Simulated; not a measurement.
All numbers below come from DFT PBE, scalar-relativistic, plane waves, PAW. The screen uses 420 eV, coarse Γ-centred meshes (up to 0.6 Å⁻¹ on the start cell), Gaussian smearing of 0.2 eV, tolerances of 0.08 eV/Å and 0.8 GPa and 16 steps at most, with the symmetry of each start kept. No spin polarisation. Energies are free energies per atom, good to about 0.1 eV/atom between metallic cells, end volumes are rough, and groups of ends are read at 0.1 Å.

Two unrelaxed guesses for TePtW₅:

A.

Space group P-62m (No. 189). a = 6.449 Å, b = 6.449 Å, c = 4.590 Å, α = 90.00°, β = 90.00°, γ = 120.00°
| atom | site | symmetry | x | y | z |
| --- | --- | --- | --- | --- | --- |
| Te | 1b | -62m | 0.0000 | 0.0000 | 0.5000 |
| Pt | 1a | -62m | 0.0000 | 0.0000 | 0.0000 |
| W | 3g | m2m | 0.5641 | 0.0000 | 0.5000 |
| W | 2c | -6.. | 0.3333 | 0.6667 | 0.0000 |

B.

Space group P4/nmm:1 (No. 129). a = 3.200 Å, b = 3.200 Å, c = 24.500 Å, α = 90.00°, β = 90.00°, γ = 90.00°
| atom | site | symmetry | x | y | z |
| --- | --- | --- | --- | --- | --- |
| Te | 2c | 4mm | 0.5000 | 0.0000 | 0.8837 |
| Pt | 2c | 4mm | 0.0000 | 0.5000 | 0.9653 |
| W | 2c | 4mm | 0.5000 | 0.0000 | 0.2061 |
| W | 2c | 4mm | 0.0000 | 0.5000 | 0.2714 |
| W | 2c | 4mm | 0.5000 | 0.0000 | 0.3367 |
| W | 2c | 4mm | 0.0000 | 0.5000 | 0.4020 |
| W | 2c | 4mm | 0.5000 | 0.0000 | 0.4673 |

**Question.** Compare their energies before and after the relaxation.

**Answer.** As given, B is lower by 1.59 eV/atom. Relaxed, B is lower by 0.70 eV/atom, so the order holds. A goes from P-62m at 23.6 Å³/atom to P6/mmm at 18.0 Å³/atom and gains 0.93 eV/atom. B goes from P4/nmm at 17.9 Å³/atom to P4/nmm at 17.1 Å³/atom and gains 0.05 eV/atom. The closest pair in A goes from Te–Pt at 2.29 Å to Te–Pt at 2.45 Å. The closest pair in B goes from W–W at 2.77 Å to W–W at 2.74 Å. At the end: counting Pt or W atoms around Te (for each partner element, those within 1.25 times its shortest distance or 1.15 times the sum of covalent radii, where it is the nearest in units of that sum or under 1.3; a plus sign parts groups by distance over the sum of covalent radii), A has Te 8 and B has Te 9+1.

These runs have no spin–orbit coupling, which can matter for Pt, Te and W.

Timing: of two of the runs behind this (PBE cell relaxation; inputs of 7 to 14 atoms), the shorter took 76 s of wall time and the longer 86 s, on one thread of Intel Xeon Platinum 8375C (Ice Lake). Launch command: `dft run input.yaml --threads 1 --pin off --max-ram 2560MiB --backend cpu --events-out ev --progress --plain --runs-dir out`. The hosts were shared, and the program was a development build.
